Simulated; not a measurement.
Theory: DFT PBE, scalar-relativistic, plane waves, PAW. Settings: cutoff 420 eV, Γ-centred meshes spaced at most about 0.3 Å⁻¹, and about 0.25 Å⁻¹ or finer for metals (2π included), Gaussian smearing. No spin polarisation in the final relaxations.

These are static total energies at zero pressure. All come from trial cells, and lower structures may exist.

Task: These unrelaxed guesses for La₂SnO are each relaxed within their symmetry. Order them by the energy at which they end, lowest first.
A.

```
La Sn O
1.0
     4.46965    0.00000    0.00000
     0.00000    4.46965    0.00000
     0.00000    0.00000    8.86477
La Sn O
4 2 2
Direct
  0.00000 0.50000 0.82420
  0.50000 0.00000 0.17580
  0.00000 0.00000 0.50000
  0.50000 0.50000 0.50000
  0.50000 0.00000 0.41339
  0.00000 0.50000 0.58661
  0.00000 0.50000 0.16175
  0.50000 0.00000 0.83825
```

B.

```
La Sn O
1.0
     3.55077    0.00000    0.00000
    -1.77538    3.07506    0.00000
     0.00000    0.00000   16.19731
La Sn O
4 2 2
Direct
  0.66667 0.33333 0.42009
  0.33333 0.66667 0.57991
  0.33333 0.66667 0.92009
  0.66667 0.33333 0.07991
  0.66667 0.33333 0.75000
  0.33333 0.66667 0.25000
  0.00000 0.00000 0.00000
  0.00000 0.00000 0.50000
```

C.

```
La Sn O
1.0
     3.98151    0.00000    0.00000
    -1.99076    3.44809    0.00000
     0.00000    0.00000    8.00040
La Sn O
2 1 1
Direct
  0.00000 0.00000 0.27794
  0.00000 0.00000 0.72206
  0.00000 0.00000 0.00000
  0.00000 0.00000 0.50000
```

D.

```
La Sn O
1.0
     4.14234    0.00000    0.00000
     0.00000    4.14234    0.00000
     0.00000    0.00000    5.63474
La Sn O
2 1 1
Direct
  0.50000 0.50000 0.00000
  0.00000 0.00000 0.50000
  0.00000 0.00000 0.00000
  0.50000 0.50000 0.50000
```

Result: B (ends in P6_3/mmc, 0 meV/atom), D (ends in P4/mmm, 0.43 eV/atom), A (ends in P4/nmm, 0.63 eV/atom), C (ends in P6/mmm, 0.74 eV/atom).

Cells relaxed within their symmetry can be saddle points. Some structure types and database cells were kept out of the candidates from the start, so a known form may be missing.

Timing: 4 of the runs behind this (PBE cell relaxation; inputs of 4 to 8 atoms) took 70 s to 8.7 min of wall time each, on one thread of Arm Neoverse V1. Launch command: `dft run input.yaml --threads 1 --pin off --max-ram 2560MiB --backend cpu --events-out ev --progress --plain --runs-dir out`. The hosts were shared, so the times are rough. The program was a development build.
